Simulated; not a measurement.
These are results of DFT PBE, scalar-relativistic, plane waves, PAW, and for the lanthanide a 4f-in-core norm-conserving potential, not measurements. All cells share a 690 eV cutoff and Γ-centred k meshes spaced at most about 0.3 Å⁻¹ (about 0.25 or finer for metals, 2π included). No spin polarisation.

Each guess is relaxed in cell and atoms at zero pressure, on a coarse mesh first where it starts far from rest and then on a converged one. The steps can't lower the symmetry of the start, but it can rise. Energies are static (0 K, no zero-point motion).

Two unrelaxed guesses for Ho₄Pd:

A.

```xyz
5
Lattice="4.6630 0.0000 0.0000 0.0000 4.6630 0.0000 0.0000 0.0000 4.6630" Properties=species:S:1:pos:R:3 pbc="T T T"
Ho    0.0000    2.3315    2.3315
Ho    2.3315    2.3315    0.0000
Ho    2.3315    0.0000    2.3315
Ho    0.0000    0.0000    0.0000
Pd    2.3315    2.3315    2.3315
```

B.

```xyz
5
Lattice="0.0000 3.8036 3.8036 3.8036 0.0000 3.8036 3.8036 3.8036 0.0000" Properties=species:S:1:pos:R:3 pbc="T T T"
Ho    4.8734    4.8734    4.8734
Ho    2.7339    2.7339    4.8734
Ho    2.7339    4.8734    2.7339
Ho    4.8734    2.7339    2.7339
Pd    1.9018    1.9018    1.9018
```

Question: Do they relax into the same structure? If not, which is lower?

Answer: No. A ends lower, by 0.96 eV/atom. A: Pm-3m at 20.3 Å³/atom → Pm-3m at 31.9 Å³/atom; B: F-43m at 22.0 Å³/atom → F-43m at 34.4 Å³/atom. Counting all near atoms (those within 1.25 times the shortest distance at each site; a plus sign parts nearer from farther groups; a slash parts the counts of unlike sites), the end of A has Ho 2/12+8, Pd 6 and the end of B has Ho 6+3, Pd 12. End of A. Conventional cell: a = 5.422 Å. Ho on a site of symmetry 4/mmm is surrounded by 2 Pd at 2.71 Å and 12 Ho at 3.83 Å; around Ho on a site of symmetry m-3m lie 12 Ho at 3.83 Å; around Pd lie 6 Ho at 2.71 Å. End of B. Conventional cell: a = 8.831 Å. Around Ho lie 6 Ho at 3.09–3.15 Å and 3 Pd at 3.66 Å; Pd is surrounded by 12 Ho at 3.66 Å.

Ends held by symmetry can be saddle points.

The lanthanide is trivalent by construction, without f bands, f moments or other valences.
